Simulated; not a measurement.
input.yaml

```yaml
crystal:
  lattice:
    - [0.0, 1.7886813534, 1.7886813534]
    - [1.7886813534, 0.0, 1.7886813534]
    - [1.7886813534, 1.7886813534, 0.0]
  atoms:
    - { symbol: Ni, position: [0.0, 0.0, 0.0], spin: 0.657 }
hamiltonian:
  xc: blyp
  pseudopotentials:
    kind: paw
    paw:
      Ni: "pseudopotentials/Ni.paw"
basis:
  ecutwfc: 420
  fft_grid_basis: typed
kpoints:
  mp_grid: { grid: [25, 25, 25], shift: [0, 0, 0] }
magnetization:
  spin_polarized: true
scf:
  occupations: { method: fermi_dirac, width: 0.05 }
output:
  stress: true
```

Terminal output

```
Engine: dft, x86_64-unknown-linux-gnu
Pseudopotentials: kind: paw
Pseudopotential: Ni, paw, valence charge 18, recommended cutoff 420 eV (normal) 
Functional definition: BLYP
  parameter beta = 0.0042
  parameter a = 0.04918
  parameter b = 0.132
  parameter c = 0.2533
  parameter d = 0.349
  exchange = b88_x(beta = beta)
  correlation = lyp_c(a = a, b = b, c = c, d = d)
Crystal: 1 atoms, lattice volume = 11.445 Å³
Basis set: ecut = 420 eV, 229 PW (Γ), exchange–correlation on 36×36×36 points (8 copies of the dense FFT grid, shifted against one another)
Bands: 14, of which v1, the nominal top of the filled ones, is band 9 counted from 1 (8 counted from 0)
Symmetry: 48 space group operations
Space group: Fm-3m (ITA 225), of the structure as read, at distance tolerance 2.3e-5 Å
Magnetic group: BNS 225.116 (UNI 1618), of the structure as read, at distance tolerance 2.3e-5 Å
k-points: 455 of 15625
Non-local potential: Ni, projectors of the file, l = 0: 3, l = 1: 2, l = 2: 3, l = 3: 1
PAW form: soft (Blöchl's): semilocal exchange-correlation on the pseudo side does not see the compensation charge
PAW frozen core: Ni, regenerated for the run's functional, and the local potential with it (the file was generated under x = pbe(κ = 0.804, μ = 0.2195149727645171), c = pbe(β = 0.06672455060314922))
PAW one-centre angular grid: Ni, 590 points (default); XC on 64 Gauss nodes
Initial density: superposition of atomic densities (chi_scale 0.1, normalization cell)
Starting moments: Σ|m| = 0.657 μB on 1 of 1 site
Initial wavefunctions: pseudopotential atomic-orbital guess
Functional: x = b88, c = lyp
iter 1 solved again at ethr=1.57e-3 eV; its pass at ethr=3.10e-3 eV (dr2=2.82e-1 eV) is discarded
SCF iter   1: F=—  HF=-5847.293581 eV  |F-HF|=—  |Δ(HF+E_count)|=         —  Δρ=7.90e-2 (↑1.74e-2 ↓7.90e-2)  dr2=2.87e-1  dr2_m=2.28e-1  M=0.820 μB ∫|m|=0.882 μB  β_m=0.30  ethr=1.57e-3  ⟨swp⟩=1.0  Hψ=87242  notcnv=0
Mixer restart at iter 1: flushing history
SCF iter   2: F=—  HF=-5847.372178 eV  |F-HF|=—  |Δ(HF+E_count)|=   7.86e-2  Δρ=5.21e-2 (↑5.21e-2 ↓1.51e-2)  dr2=2.29e-1  dr2_m=4.84e-2  M=0.738 μB ∫|m|=0.804 μB  β_m=0.28  ethr=1.57e-3  ⟨swp⟩=2.2  Hψ=21397  notcnv=0
SCF iter   3: F=—  HF=-5847.648063 eV  |F-HF|=—  |Δ(HF+E_count)|=   2.76e-1  Δρ=2.64e-2 (↑2.64e-2 ↓1.24e-2)  dr2=2.23e-2  dr2_m=3.23e-2  M=0.737 μB ∫|m|=0.807 μB  β_m=0.38  ethr=1.27e-3  ⟨swp⟩=2.1  Hψ=23749  notcnv=0  defer=343
SCF iter   4: F=—  HF=-5848.098988 eV  |F-HF|=—  |Δ(HF+E_count)|=   4.51e-1  Δρ=1.37e-2 (↑1.25e-2 ↓1.37e-2)  dr2=4.37e-2  dr2_m=8.45e-4  M=0.675 μB ∫|m|=0.754 μB  β_m=0.76  ethr=1.24e-4  ⟨swp⟩=2.2  Hψ=21797  notcnv=0  defer=370
SCF iter   5: F=—  HF=-5848.274847 eV  |F-HF|=—  |Δ(HF+E_count)|=   1.76e-1  Δρ=1.05e-2 (↑7.02e-3 ↓1.05e-2)  dr2=2.07e-2  dr2_m=4.11e-4  M=0.631 μB ∫|m|=0.716 μB  β_m=0.76  ethr=1.24e-4  ⟨swp⟩=2.3  Hψ=23436  notcnv=0  defer=370
SCF iter   6: F=—  HF=-5848.285401 eV  |F-HF|=—  |Δ(HF+E_count)|=   1.06e-2  Δρ=1.07e-3 (↑1.07e-3 ↓9.96e-4)  dr2=3.00e-4  dr2_m=2.96e-7  M=0.622 μB ∫|m|=0.708 μB  β_m=0.88  ethr=1.15e-4  ⟨swp⟩=2.2  Hψ=21330  notcnv=0  defer=380
SCF iter   7: F=—  HF=-5848.285533 eV  |F-HF|=—  |Δ(HF+E_count)|=   1.32e-4  Δρ=3.21e-4 (↑2.13e-4 ↓3.21e-4)  dr2=2.12e-5  dr2_m=3.56e-7  M=0.622 μB ∫|m|=0.707 μB  β_m=0.94  ethr=1.67e-6  ⟨swp⟩=2.3  Hψ=21058  notcnv=0  defer=380
SCF iter   8: F=—  HF=-5848.285543 eV  |F-HF|=—  |Δ(HF+E_count)|=   9.66e-6  Δρ=4.84e-5 (↑2.68e-5 ↓4.84e-5)  dr2=3.06e-7  dr2_m=1.67e-8  M=0.621 μB ∫|m|=0.707 μB  β_m=0.97  ethr=1.18e-7  ⟨swp⟩=2.4  Hψ=16796  notcnv=0  defer=380
SCF iter   9: F=—  HF=-5848.285543 eV  |F-HF|=—  |Δ(HF+E_count)|=   7.75e-8  Δρ=1.63e-5 (↑5.88e-6 ↓1.63e-5)  dr2=3.51e-8  dr2_m=3.32e-9  M=0.621 μB ∫|m|=0.707 μB  β_m=0.98  ethr=1.70e-9  ⟨swp⟩=2.0  Hψ=19037  notcnv=0  defer=380
SCF iter  10: F=-5848.285543 eV  HF=-5848.285543 eV  |F-HF|=9.09e-13  |Δ(HF+E_count)|=   2.70e-9  Δρ=3.05e-7 (↑8.83e-8 ↓3.05e-7)  dr2=5.07e-12  dr2_m=1.89e-12  M=0.621 μB ∫|m|=0.707 μB  ethr=1.95e-10  ⟨swp⟩=2.4  Hψ=39414  notcnv=0
SCF 1 converged in 10 iterations: F = -5848.285543 eV  dr2 = 5.07e-12
SCF converged after 10 iterations
Magnetization: 0.6213 μB (9.3106 up, 8.6894 down)
Absolute magnetization: 0.7079 μB (∫|ρ↑−ρ↓|, with the PAW one-centre terms)
Spin contamination: 0.0071 ħ² per cell (⟨S²⟩ above its minimum at these occupations)
Per-site moments (μB) at R_I (Å): [(0.657480877821143, 1.043450689356134)]
Free energy (F): -5848.285543 eV
Harris-Foulkes:  -5848.285543 eV  (|F-HF|=9.09e-13)
Internal energy: -5848.270807 eV  (E = F + TS)
E sigma→0 (E₀):  -5848.278175 eV
Entropy (-TS):   -0.014735 eV (-14.735 meV/atom)
Fermi energy:    17.472746 eV
--- Per-component energies (eV) ---
  E_band       = -293.503780
  E_kinetic    = 282.527866
  E_local      = -3521.734819  (includes V_loc(G=0)·N_el)
  E_nonlocal   = 632.110728
  E_hartree    = 1473.102441
  E_xc         = -82.853249
  E_vxc        = -106.610103  (∫ρ·V_xc dr)
  E_paw        = -1641.710804  (= ΣΔE_a)
  E_vpaw       = -526.002595  (= ΣTr[D̂ρ^β])
  E_aug_tail   = 0.000423  (compensation charges beyond the density's cutoff)
  E_ewald      = -2989.717231
  E_core_change = 0.003837  (= ΣΔE_core)
  E_smearing   = -0.014735  (= −TS)
  E_closure    = -0.000000  (closes the sum)
  Σ components = -5848.285543   (vs F -5848.285543, Δ=0.00e0)
--- Stress (GPa, compression-positive) ---
       -0.036942       0.000000       0.000000
        0.000000      -0.036942       0.000000
        0.000000       0.000000      -0.036942
  P = ⅓ Tr σ = -0.0369 GPa (-0.369 kbar)
```

The BLYP equation of state behind this took 16 s of wall time on one thread (processor not recorded). The program was a development build.
